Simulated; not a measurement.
## Relaxing rhenium (A15)

These are results of an electronic-structure code, DFT, PBE, plane waves (420 eV) with PAW, scalar-relativistic, not measurements.

k-point mesh 5×5×5, Fermi-Dirac smearing 0.1 eV, no spin polarisation. Cell and atoms relax.

Starting structure:

```
Re
1.0
     4.90087    0.00000    0.00000
     0.00000    4.90087    0.00000
     0.00000    0.00000    4.90087
Re
8
Direct
  0.00000 0.00000 0.00000
  0.50000 0.50000 0.50000
  0.25000 0.00000 0.50000
  0.75000 0.00000 0.50000
  0.50000 0.25000 0.00000
  0.50000 0.75000 0.00000
  0.00000 0.50000 0.25000
  0.00000 0.50000 0.75000
```

Q: The pressure at the start is 12.0 GPa. By how much does the volume change?

A: From 14.71 to 15.19 Å³ per atom, 3.2 %. The final cell has a = 4.953 Å.

Q: How much energy does the relaxation gain?

A: 17.1 meV per atom.

Path of the relaxation (the plane waves are chosen anew near the end, which can shift the energy a little):

```tsv
step	E − E(final) (meV/atom)	V (Å³/atom)	P (GPa)	max force (eV/Å)
0	17.14	14.714	11.95	0.000
1	0.86	15.252	-1.47	0.000
2	0.50	15.188	-0.01	0.000
3	0.00	15.188	-0.01	0.000
```

Time and hardware: the PBE relaxation behind this (8 atoms in its input) took 22 s of wall time on 2 threads (processor not recorded). The program was a development build.
